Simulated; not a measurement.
Computed with DFT PBE, scalar-relativistic, plane waves, PAW. Settings: cutoff 420 eV, Γ-centred meshes spaced at most about 0.3 Å⁻¹, and about 0.25 Å⁻¹ or finer for metals (2π included), Gaussian smearing. No spin polarisation.

These are static total energies at zero pressure.

Compare these two cells of MoW7, each relaxed at this level.

A.

Space group Im-3m (No. 229). a = 6.360 Å, b = 6.360 Å, c = 6.360 Å, α = 90.00°, β = 90.00°, γ = 90.00°
| atom | site | symmetry | x | y | z |
| --- | --- | --- | --- | --- | --- |
| Mo | 2a | m-3m | 0.0000 | 0.0000 | 0.0000 |
| W | 6b | 4/mm.m | 0.0000 | 0.5000 | 0.0000 |
| W | 8c | .-3m | 0.2500 | 0.2500 | 0.2500 |

B.

Space group P4/mmm (No. 123). a = 3.184 Å, b = 3.184 Å, c = 12.701 Å, α = 90.00°, β = 90.00°, γ = 90.00°
| atom | site | symmetry | x | y | z |
| --- | --- | --- | --- | --- | --- |
| Mo | 1a | 4/mmm | 0.0000 | 0.0000 | 0.0000 |
| W | 2h | 4mm | 0.5000 | 0.5000 | 0.8756 |
| W | 2g | 4mm | 0.0000 | 0.0000 | 0.7505 |
| W | 2h | 4mm | 0.5000 | 0.5000 | 0.3749 |
| W | 1b | 4/mmm | 0.0000 | 0.0000 | 0.5000 |

**Question.** Which placement of the atoms is lower in energy, and by how much?

**Answer.** They are level within the accuracy (5 meV/atom apart, with A the lower in these runs). The two share one framework of sites and differ in which element sits where. A has Mo and W ordered on bcc sites, space group Im-3m (No. 229), 16.1 Å³/atom and no gap on its mesh; B has Mo and W ordered on bcc sites, space group P4/mmm (No. 123), 16.1 Å³/atom and no gap. Counting all near atoms (those within 1.25 times the shortest distance at each site; a plus sign parts nearer from farther groups), A and B both have Mo 8+6, W 8+6. Both come from invented guesses.

The k mesh leaves some 4 meV/atom of noise in the energy of each metallic cell. These runs have no spin–orbit coupling, which can matter for W. Cells relaxed within their symmetry can be saddle points.
